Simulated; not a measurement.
Theory: DFT PBE, scalar-relativistic, plane waves, PAW. Cutoff 420 eV, Γ-centred meshes of about 0.25 Å⁻¹ or finer for metals and 0.3 Å⁻¹ for insulators (2π included), Gaussian smearing. Collinear spin where magnetic atoms keep a moment.

These are static total energies at zero pressure.

Two relaxed structures of InMoSe₃:

A. (ferromagnetic moments up to 0.7 μB)

```
CELL_PARAMETERS angstrom
7.03353 0.00000 0.00000
-3.51676 6.09122 0.00000
0.00000 0.00000 5.96565
ATOMIC_POSITIONS crystal
In 0.33333 0.66667 0.75000
In 0.66667 0.33333 0.25000
Mo 0.00000 0.00000 0.00000
Mo 0.00000 0.00000 0.50000
Se 0.16973 0.83027 0.25000
Se 0.33947 0.16973 0.75000
Se 0.16973 0.33947 0.25000
Se 0.83027 0.16973 0.75000
Se 0.66053 0.83027 0.25000
Se 0.83027 0.66053 0.75000
```

B. (no moments)

```
CELL_PARAMETERS angstrom
3.55890 0.00000 0.00000
-1.77945 3.08210 0.00000
0.00000 0.00000 24.94255
ATOMIC_POSITIONS crystal
In 0.00000 0.00000 0.94402
In 0.00000 0.00000 0.05598
Mo 0.33333 0.66667 0.65755
Mo 0.33333 0.66667 0.34246
Se 0.33333 0.66667 0.88152
Se 0.33333 0.66667 0.11848
Se 0.00000 0.00000 0.72151
Se 0.00000 0.00000 0.59357
Se 0.00000 0.00000 0.27849
Se 0.00000 0.00000 0.40643
```

**Question.** Which is lower in energy, and by how much?

**Answer.** B is lower, by 194 meV/atom. A has the hexagonal perovskite (2H) type, space group P6_3/mmc (No. 194), 25.6 Å³/atom and no gap on its mesh; B has space group P-6m2 (No. 187), 27.4 Å³/atom and a gap of 0.10 eV. Counting Se atoms around In and Mo (those within 1.25 times the shortest such distance or 1.15 times the sum of covalent radii, 1.27 where that leaves under three; the shortest distance is added where it exceeds 1.18 times the sum of covalent radii), A has In 12 from 3.5 Å, Mo 6 and B has In 3, Mo 6. Their magnetic states differ too. In A, In is surrounded by 12 Se at 3.52–3.59 Å; around Mo lie 6 Se at 2.55 Å and 2 Mo at 2.98 Å; Se is surrounded by 2 Mo at 2.55 Å, 8 Se at 3.45–3.63 Å and 4 In at 3.52–3.59 Å. In B, around In lie 3 Se at 2.58 Å and 1 In at 2.79 Å; around Mo lie 6 Se at 2.60 Å; Se on its first site is surrounded by 3 In at 2.58 Å; 2 more sites not described. Both come from trial cells of a structure search.

No dispersion correction is applied, so the spacing and binding between layers, chains or molecules are poorly described (P-6m2), and this can change margins and order among such cells. Kohn–Sham gaps at this level usually fall short of measured ones. Another magnetic order may lie lower. Trial moments fell under 0.15 μB along the way in P-6m2; another start might hold them. Small gaps are read on the mesh alone, and bands can cross between its points. With atoms moved at random, B came back. A had no clear such test and can be a saddle point.

Time and hardware: 3 of the runs behind this (PBE cell relaxation; inputs of 10 atoms) took 3.1 to 15 min of wall time each, on one thread of AMD EPYC 7R43 (Zen 3). Launch command: `dft run input.yaml --threads 1 --pin off --max-ram 2560MiB --backend cpu --events-out ev --progress --plain --runs-dir out`. The hosts were shared with other jobs. The program was a development build.
